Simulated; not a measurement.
LiNbO2 — ¹⁷O NMR of the central transition

Cell: a refined structure from the COD whose atoms were relaxed with PBE, the cell held.

Space group P6_3/mmc (No. 194); a = 2.9210, c = 10.4590 Å, γ = 120.00°.

| site | Wyckoff | site symmetry | x | y | z |
| --- | --- | --- | --- | --- | --- |
| Li | 2a | -3m. | 0.0000 | 0.0000 | 0.0000 |
| Nb | 2d | -6m2 | 0.3333 | 0.6667 | 0.7500 |
| O | 4f | 3m. | 0.3333 | 0.6667 | 0.1233 |

One atom of each set is listed.

The numbers come from a DFT calculation (PBEsol, plane waves and PAW, scalar-relativistic, collinear spin, 420 eV cutoff, Γ-centred 12×12×3 k-points, Fermi–Dirac smearing 0.02 eV). Start moments as typed (μB): 2 on each Nb, none on the rest.

¹⁷O has I = 5/2 and Q = -25.58 mb (Pyykkö 2018); at 7.05 T its Larmor frequency is ν₀ = 40.7 MHz. Only the quadrupole interaction is simulated: positions count from each site's isotropic chemical shift, and J coupling is left out, as are shift anisotropy and dipolar coupling, which fast spinning averages.

Task: Simulate the second-order pattern (fast magic-angle spinning, Gaussian broadening 0.01 kHz) of site O (3 Li at 2.12 Å, 3 Nb at 2.14 Å).

Result: The calculation gives C_Q = 1.13 MHz and η = 0.00, so ν_Q = 0.170 MHz and the centre of gravity lies at -4.66 ppm (-0.190 kHz).

(offset (kHz), height): (-0.4927, 0), (-0.4782, 1), (-0.4637, 4), (-0.4492, 4), (-0.4347, 4), (-0.4201, 4), (-0.4056, 5), (-0.3911, 4), (-0.3766, 5), (-0.3621, 5), (-0.3476, 5), (-0.3331, 5), (-0.3186, 5), (-0.3041, 22), (-0.2896, 76), (-0.2751, 46), (-0.2606, 37), (-0.2460, 33), (-0.2315, 31), (-0.2170, 30), (-0.2025, 30), (-0.1880, 29), (-0.1735, 30), (-0.1590, 31), (-0.1445, 32), (-0.1300, 35), (-0.1155, 38), (-0.1010, 45), (-0.0865, 60), (-0.0719, 100), (-0.0574, 12), (-0.0429, 0)

An axis of threefold or higher order runs through O, so V_zz lies along it and η is zero.

At this cell the PBEsol pressure is -6 GPa, so with PBEsol the cell would shrink if it were relaxed. The largest force is 0.3 eV/Å, so the atoms aren't at the calculated equilibrium and relaxing them would move these values. Without spin–orbit coupling (the program notes it for Nb) the gradients can shift by some per cent, and by up to a factor of two, as the program warns. The start moments die out, and the run ends without spin.

The run behind this (8 atoms in its input) took 12 s (wall time) on one thread of Intel Xeon Platinum 8488C (Sapphire Rapids), with a peak memory of 0.59 GiB. Launch command: `dft run input.yaml --threads 1 --pin off --max-ram 3072MiB --backend cpu --events-out ev --progress --plain --runs-dir out`. The host was shared with other jobs. The program was a development build.
